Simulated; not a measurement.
The calculation used DFT PBE, scalar-relativistic, plane waves, PAW. All cells share a 420 eV cutoff and Γ-centred k meshes spaced about 0.3 Å⁻¹ or finer (0.25 for metals, 2π included). No spin polarisation.

All energies are static (0 K, no zero-point motion).

Compare these two cells of Si2Ge3, each relaxed at this level.

A.

```cif
data_structure
_symmetry_space_group_name_H-M 'I-4'
_symmetry_Int_Tables_number 82
_cell_length_a 8.9020
_cell_length_b 8.9020
_cell_length_c 5.6289
_cell_angle_alpha 90.000
_cell_angle_beta 90.000
_cell_angle_gamma 90.000
_cell_volume 446.07
loop_
_atom_site_label
_atom_site_type_symbol
_atom_site_symmetry_multiplicity
_atom_site_Wyckoff_symbol
_atom_site_fract_x
_atom_site_fract_y
_atom_site_fract_z
_atom_site_occupancy
Si1 Si 8 g 0.80121 0.40007 0.00017 1
Ge1 Ge 2 d 0.00000 0.50000 0.75000 1
Ge2 Ge 8 g 0.29676 0.39811 0.24436 1
Ge3 Ge 2 a 0.00000 0.00000 0.00000 1
```

B.

```cif
data_structure
_symmetry_space_group_name_H-M 'R-3m:H'
_symmetry_Int_Tables_number 166
_cell_length_a 3.9840
_cell_length_b 3.9840
_cell_length_c 48.8330
_cell_angle_alpha 90.000
_cell_angle_beta 90.000
_cell_angle_gamma 120.000
_cell_volume 671.25
loop_
_atom_site_label
_atom_site_type_symbol
_atom_site_symmetry_multiplicity
_atom_site_Wyckoff_symbol
_atom_site_fract_x
_atom_site_fract_y
_atom_site_fract_z
_atom_site_occupancy
Si1 Si 6 c 0.00000 0.00000 0.97567 1
Si2 Si 6 c 0.66667 0.33333 0.96041 1
Ge1 Ge 6 c 0.33333 0.66667 0.89300 1
Ge2 Ge 6 c 0.66667 0.33333 0.91070 1
Ge3 Ge 6 c 0.33333 0.66667 0.84215 1
```

Problem. Which arrangement of the elements on these sites is preferred, and by what margin?

Solution. They are level within the accuracy (3 meV/atom apart, with B the lower in these runs). The two share one framework of sites and differ in which element sits where. A has Si and Ge ordered on diamond sites, space group I-4 (No. 82), 22.3 Å³/atom and a gap of 0.61 eV on its mesh; B has Si and Ge ordered on diamond sites, space group R-3m (No. 166), 22.4 Å³/atom and a gap of 0.32 eV. Counting Ge atoms around Si (those within 1.25 times the shortest such distance or 1.15 times the sum of covalent radii, 1.27 where that leaves under three; a plus sign parts nearer from farther groups; the shortest distance is added where it exceeds 1.18 times the sum of covalent radii; a slash parts the counts of unlike sites), A has Si 4 and B has Si 1/3+3 from 3.9 Å. Both come from trial cells of a structure search.

Kohn–Sham gaps at this level usually fall short of measured ones. Small gaps are read on the mesh alone, and bands can cross between its points. Cells relaxed within their symmetry can be saddle points.

Of two of the runs behind this (PBE cell relaxation; inputs of 10 atoms), the shorter took 99 s of wall time and the longer 4.8 min, on one thread of Intel Xeon 6975P-C (Granite Rapids). Launch command: `dft run input.yaml --threads 1 --pin off --max-ram 2560MiB --backend cpu --events-out ev --progress --plain --runs-dir out`. The hosts were shared, so the times are rough. The program was a development build.
